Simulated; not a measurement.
A relaxation of cell and atoms of a free-standing Janus 1T monolayer of MoSSe with the program, at the level PBEsol. The starting cell comes from a relaxation with PBE.

The input:
```yaml
crystal:
  lattice:
    - [3.2226030957, 0.0, 0.0]
    - [-1.6113015478, 2.7908561472, 0.0]
    - [0.0, 0.0, 30.2913619384]
  atoms:
    - { symbol: Mo, position: [0.0, 0.0, 0.2996406576] }
    - { symbol: S, position: [0.3333333333, 0.6666666667, 0.3507655053] }
    - { symbol: Se, position: [0.6666666667, 0.3333333333, 0.2409370543] }
  periodic: [true, true, false]
kpoints:
  mp_grid: { grid: [12, 12, 1] }
hamiltonian:
  xc: pbesol
scf:
  occupations: { method: fermi_dirac, width: 0.02 }
relax:
  f_tol: 0.005
  cell: {}
```

**Question.** What does the program print?

**Answer.** Abridged output:
```
Pseudopotential: Mo, paw, valence charge 14, recommended cutoff 420 eV (normal)
Pseudopotential: S, paw, valence charge 6, recommended cutoff 420 eV (normal)
Pseudopotential: Se, paw, valence charge 16, recommended cutoff 420 eV (normal)
Functional definition: PBEsol
Crystal: 3 atoms, lattice volume = 272.435 Å³
Basis set: ecut = 420 eV, 5405 PW (Γ)
Bands: 22, of which v1, the nominal top of the filled ones, is band 18 counted from 1 (17 counted from 0)
Symmetry: 6 space group operations
Space group: P3m1 (ITA 156)
k-points: 19 of 144 (time reversal used)
SCF 1 converged in 7 iterations: F = -11208.272179 eV  dr2 = 2.18e-8
relax step 1: F+E_penalty+E_count = -11208.27217929 eV  max|allowed force component| = 4.220e-1 eV/Å  Δτ_max = 0.0000 Å  P = -3.072 N/m  Ω = 272.435 Å³
SCF 2 converged in 6 iterations: F = -11208.300614 eV  dr2 = 1.19e-7
relax step 2: F+E_penalty+E_count = -11208.30061354 eV  max|allowed force component| = 3.317e-1 eV/Å  Δτ_max = 0.0140 Å  P = +0.549 N/m  Ω = 262.350 Å³
SCF 3 converged in 5 iterations: F = -11208.305106 eV  dr2 = 1.06e-7
relax step 3: F+E_penalty+E_count = -11208.30510580 eV  max|allowed force component| = 4.721e-2 eV/Å  Δτ_max = 0.0217 Å  P = -0.012 N/m  Ω = 261.672 Å³
SCF 4 converged in 4 iterations: F = -11208.305191 eV  dr2 = 6.52e-9
relax step 4: F+E_penalty+E_count = -11208.30519108 eV  max|allowed force component| = 1.001e-2 eV/Å  Δτ_max = 0.0027 Å  P = -0.019 N/m  Ω = 261.976 Å³
SCF 5 converged in 4 iterations: F = -11208.305195 eV  dr2 = 4.36e-10
relax step 5: F+E_penalty+E_count = -11208.30519540 eV  max|allowed force component| = 5.121e-4 eV/Å  Δτ_max = 0.0003 Å  P = +0.001 N/m  Ω = 261.930 Å³
SCF 6 converged in 5 iterations: F = -11208.304955 eV  dr2 = 6.41e-12
relax step 6: F+E_penalty+E_count = -11208.30495548 eV  max|allowed force component| = 6.079e-4 eV/Å  Δτ_max = 0.0000 Å  P = +0.002 N/m  Ω = 261.930 Å³  (SCF on a basis re-selected at this cell)
Free energy (F): -11208.304955 eV
Internal energy: -11208.303302 eV  (E = F + TS)
E sigma→0 (E₀):  -11208.304129 eV
Entropy (-TS):   -0.001654 eV (-0.551 meV/atom)
Fermi energy:    -4.782470 eV
--- Forces (eV/Å), atoms counted from 1 ---
  atom   1  Mo      0.00000      0.00000      0.00040
  atom   2  S       0.00000      0.00000      0.00021
  atom   3  Se      0.00000      0.00000    -0.00061
--- 2D stress c σ (N/m, compression-positive) ---
        0.001616       0.000000       0.000000
        0.000000       0.001616       0.000000
        0.000000       0.000000       0.000000
  P = ½ c Tr σ = 0.0016 N/m
--- Relaxed structure (5 steps of the walk, 5 accepted, 1 SCFs on fresh bases) ---
  F+E_penalty+E_count = -11208.30495548 eV   max|allowed force component| = 6.079e-4 eV/Å
  cell:  # Å, volume = 261.9298 Å³
    - [3.159860, 0.000000, 0.000000]
    - [-1.579930, 2.736519, 0.000000]
    - [0.000000, 0.000000, 30.291362]
  atoms:
    - { symbol: Mo, position: [0.000000, 0.000000, 0.299711] }
    - { symbol: S, position: [0.333333, 0.666667, 0.350896] }
    - { symbol: Se, position: [0.666667, 0.333333, 0.240736] }
```
Only the leading digits can be foreseen; the rest is this run's record.

The walk took 5 steps and changed the area by -3.9 %. The last SCF, on a fresh basis, lies 10.9 meV an atom below the first. At the end: in-plane lattice: a = 3.160 Å, b = 3.160 Å, γ = 120.0°; thickness between the outer nuclei 3.34 Å. Around Mo lie 3 S at 2.39 Å and 3 Se at 2.55 Å; around S lie 3 Mo at 2.39 Å; around Se lie 3 Mo at 2.55 Å.

Computed, not measured; no magnetism was allowed, and whether the structure is a known phase isn't checked.

Where bands overlap, v1 and c1 are numbered by the electron count and aren't everywhere filled or empty.
